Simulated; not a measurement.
Computed with an electronic-structure code, DFT PBE, scalar-relativistic, plane waves, PAW. Settings: cutoff 420 eV, Γ-centred meshes spaced at most about 0.3 Å⁻¹, and about 0.25 Å⁻¹ or finer for metals (2π included), Gaussian smearing. No spin polarisation in the final relaxations.

These are static total energies at zero pressure. All come from trial cells, and lower structures may exist.

**Question.** Order these relaxed structures of Li by energy, lowest first, with the energy over the lowest of them.
A.

```
CELL_PARAMETERS angstrom
3.01356 0.00000 0.00000
-1.50678 2.60982 0.00000
0.00000 0.00000 10.31900
ATOMIC_POSITIONS crystal
Li 0.00000 0.00000 0.86613
Li 0.00000 0.00000 0.13387
Li 0.33333 0.66667 0.62235
Li 0.66667 0.33333 0.37765
```

B.

```
CELL_PARAMETERS angstrom
2.73341 0.00000 0.00000
0.00000 2.73341 0.00000
0.00000 0.00000 2.73341
ATOMIC_POSITIONS crystal
Li 0.50000 0.50000 0.50000
```

C.

```
CELL_PARAMETERS angstrom
3.05130 0.00000 0.00000
-1.52565 2.64250 0.00000
0.00000 0.00000 5.01536
ATOMIC_POSITIONS crystal
Li 0.66667 0.33333 0.25000
Li 0.33333 0.66667 0.75000
```

D.

```
CELL_PARAMETERS angstrom
4.12185 0.00000 0.00000
0.00000 4.12185 0.00000
0.00000 0.00000 4.12185
ATOMIC_POSITIONS crystal
Li 0.50000 0.00000 0.00000
Li 0.00000 0.50000 0.00000
Li 0.00000 0.00000 0.50000
```

**Answer.** C (0 meV/atom), A (17 meV/atom), B (121 meV/atom), D (164 meV/atom). Forms: C hcp type, P6_3/mmc; A P-3m1; B simple cubic type, Pm-3m; D Pm-3m. Counting all near atoms (those within 1.25 times the shortest distance at each site; a slash parts the counts of unlike sites): C has Li 12; A has Li 10/12; B has Li 6; D has Li 8.

Cells relaxed within their symmetry can be saddle points. The part of the Crystallography Open Database at hand lists Li in space groups No. 166, 191, 194, 225, 229; sharing a group (P6_3/mmc) doesn't make a cell the listed structure. Some structure types and database cells were kept out of the candidates from the start, so a known form may be missing.

Timing: 4 of the runs behind this (PBE cell relaxation; inputs of 2 to 5 atoms) took 8.7 to 71 s of wall time each, on one thread of various Arm Neoverse and Intel Xeon processors. Launch command: `dft run input.yaml --threads 1 --pin off --max-ram 2560MiB --backend cpu --events-out ev --progress --plain --runs-dir out`. The hosts were shared, so the times are rough. The program was a development build.
